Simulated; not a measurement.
Input

```yaml
crystal:
  lattice:
    - [-1.9099870252, 1.9099870252, 1.9099870252]
    - [1.9099870252, -1.9099870252, 1.9099870252]
    - [1.9099870252, 1.9099870252, -1.9099870252]
  atoms:
    - { symbol: Sb, position: [0.0, 0.0, 0.0] }
hamiltonian:
  xc: rpbe
  pseudopotentials:
    kind: paw
    paw:
      Sb: "pseudopotentials/Sb.paw"
basis:
  ecutwfc: 420
  fft_grid_basis: typed
kpoints:
  mp_grid: { grid: [13, 13, 13], shift: [0, 0, 0] }
magnetization:
  spin_polarized: false
scf:
  occupations: { method: fermi_dirac, width: 0.1 }
  lower_state_search: "off"
output:
  stress: true
```

Output

```
Engine: dft, aarch64-unknown-linux-gnu
Pseudopotentials: kind: paw
Pseudopotential: Sb, paw, valence charge 15, recommended cutoff 420 eV (normal) 
Functional definition: RPBE
  parameter kappa = 0.804
  parameter beta = 0.06672455060314922
  exchange = rpbe_x(kappa = kappa, mu = beta*pi^2/3)
  correlation = pbe_c(beta = beta)
Crystal: 1 atoms, lattice volume = 27.871 Å³
Basis set: ecut = 420 eV, 555 PW (Γ)
Bands: 12, of which v1, the nominal top of the filled ones, is band 8 counted from 1 (7 counted from 0)
Symmetry: 48 space group operations
Space group: Im-3m (ITA 229), of the structure as read, at distance tolerance 3.0e-5 Å
k-points: 84 of 2197
Non-local potential: Sb, projectors of the file, l = 0: 2, l = 1: 2, l = 2: 2, l = 3: 2
PAW form: soft (Blöchl's): semilocal exchange-correlation on the pseudo side does not see the compensation charge
PAW frozen core: Sb, regenerated for the run's functional, and the local potential with it (the file was generated under x = pbe(κ = 0.804, μ = 0.2195149727645171), c = pbe(β = 0.06672455060314922))
PAW one-centre angular grid: Sb, 590 points (default); XC on 64 Gauss nodes
Initial density: superposition of atomic densities (neutral atoms: chi_scale 0, normalization atom), corrected by the library's trained network
Initial wavefunctions: pseudopotential atomic-orbital guess
Functional: x = rpbe, c = pbe(β = 0.06672455060314922)
SCF iter   1: F=—  HF=-6492.937797 eV  |F-HF|=—  |Δ(HF+E_count)|=         —  Δρ=2.74e-3  dr2=8.72e-4  ethr=1.77e-3  ⟨swp⟩=5.1  Hψ=5870  notcnv=0
SCF iter   2: F=—  HF=-6492.937166 eV  |F-HF|=—  |Δ(HF+E_count)|=   6.31e-4  Δρ=1.19e-3  dr2=2.40e-4  ethr=5.81e-6  ⟨swp⟩=2.0  Hψ=2232  notcnv=0
SCF iter   3: F=—  HF=-6492.937181 eV  |F-HF|=—  |Δ(HF+E_count)|=   1.55e-5  Δρ=5.37e-4  dr2=6.35e-5  ethr=1.60e-6  ⟨swp⟩=1.0  Hψ=996  notcnv=0
SCF iter   4: F=—  HF=-6492.937186 eV  |F-HF|=—  |Δ(HF+E_count)|=   4.94e-6  Δρ=1.06e-4  dr2=3.09e-6  ethr=4.24e-7  ⟨swp⟩=1.9  Hψ=1195  notcnv=0
iter 5 did not close the SCF: its close was put off for the readings that it lacked (scf_convergence_deferred on its scf_iter line)
SCF iter   5: F=-6492.937186 eV  HF=-6492.937186 eV  |F-HF|=2.61e-8  |Δ(HF+E_count)|=   2.06e-7  Δρ=1.39e-5  dr2=6.81e-8  ethr=2.06e-8  ⟨swp⟩=2.9  Hψ=1578  notcnv=0
SCF iter   6: F=-6492.937186 eV  HF=-6492.937186 eV  |F-HF|=3.94e-10  |Δ(HF+E_count)|=   1.18e-9  Δρ=2.23e-6  dr2=9.33e-10  ethr=4.54e-10  ⟨swp⟩=3.0  Hψ=3798  notcnv=0
SCF 1 converged in 6 iterations: F = -6492.937186 eV  dr2 = 9.33e-10
SCF converged after 6 iterations
Free energy (F): -6492.937186 eV
Harris-Foulkes:  -6492.937186 eV  (|F-HF|=3.94e-10)
Internal energy: -6492.912608 eV  (E = F + TS)
E sigma→0 (E₀):  -6492.924897 eV
Entropy (-TS):   -0.024578 eV (-24.578 meV/atom)
Fermi energy:    11.113551 eV
--- Per-component energies (eV) ---
  E_band       = -151.028247
  E_kinetic    = 205.552845
  E_local      = -1459.729755  (includes V_loc(G=0)·N_el)
  E_nonlocal   = 360.976079
  E_hartree    = 665.257866
  E_xc         = -138.274221
  E_vxc        = -95.598232  (∫ρ·V_xc dr)
  E_paw        = -4583.373273  (= ΣΔE_a)
  E_vpaw       = -492.744014  (= ΣTr[D̂ρ^β])
  E_aug_tail   = -0.000001  (compensation charges beyond the density's cutoff)
  E_ewald      = -1543.312327
  E_core_change = -0.009821  (= ΣΔE_core)
  E_smearing   = -0.024578  (= −TS)
  E_closure    = 0.000000  (closes the sum)
  Σ components = -6492.937186   (vs F -6492.937186, Δ=0.00e0)
--- Stress (GPa, compression-positive) ---
       -0.057021       0.000000       0.000000
       -0.000000      -0.057021      -0.000000
        0.000000       0.000000      -0.057021
  P = ⅓ Tr σ = -0.0570 GPa (-0.570 kbar)
```

Cost: the RPBE equation of state behind this took 0.92 s on 2 threads of Arm Neoverse V1. The host was shared, so the time is rough. The program was a development build.
